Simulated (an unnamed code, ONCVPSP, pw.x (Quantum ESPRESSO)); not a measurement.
**From atom to crystal: ONCV potential for Si**

ONCVPSP 4.0.1.1 (patched build) input, shortened (lines: element, Z, core and valence counts, functional; n l f; lmax; l rc ep ncon nbas qcut; lloc lpopt rc5 dvloc0; l nproj debl; icmod fcfact rcfact), PBE, scalar-relativistic:

```
  Si 14.00    3    2        4      upf
    1    0    2.00
    2    0    2.00
    2    1    6.00
    3    0    2.00
    3    1    1.00
    1
    0    1.85    0.00    4    7    3.60
    1    2.25    0.00    3    7    4.60
    4    4    1.20    0.00
    0    2    0.40
    1    2    1.00
    1    0.75    0.00
```

In the s channel the program set the typed energies aside and used -0.700, 0.250 Ha.

Crystal test: diamond Si in pw.x 7.5, no spin, 8³ k-points, Fermi–Dirac smearing 0.01 Ry, cutoffs 70/280 Ry. The reference is all-electron LAPW (unnamed code) with the same functional, mesh and smearing; V0 and B0 come from Birch–Murnaghan fits to the pressures at five volumes. Errors are pseudo minus all-electron; Δ is the rms difference of the E(V) curves that follow from these fits, minima aligned, over ±6 % about the mean V0. Mesh and smearing are coarse, so the numbers serve the comparison and aren't converged zero-temperature values; the lattice is a test structure that the element need not adopt.

```
V (Å³/atom)  P all-electron (GPa)  P pseudo (GPa)
     19.440                  5.01            5.64
     19.951                  2.31            2.92
     20.463                 -0.05            0.53
     20.975                 -2.12           -1.57
     21.486                 -3.93           -3.41
```

All-electron: a0 = 5.469 Å (V0 = 20.45 Å³/atom), B0 = 88.5 GPa.

Pseudopotential: mean pressure error (GPa): +0.58; a0 (Å): 5.481; a0 error (%): +0.22; B0 error (%): -1.5; Δ (meV/atom): 2.6.

Question: At the middle volume, how do free energy and pressure move when the wave cutoff is lowered (ecutrho kept at four times it)?

Answer:

```tsv
cutoff (Ry)	shift of F (meV/atom)	shift of P (GPa)
32	+14.4	+0.01
42	+12.0	+0.08
56	+6.2	-0.14
```

The run at the middle volume (29 k-points, 7 iterations) took about 18 s on one core of a shared host (Neoverse-N1, 64 threads, 124 GiB, load 59).
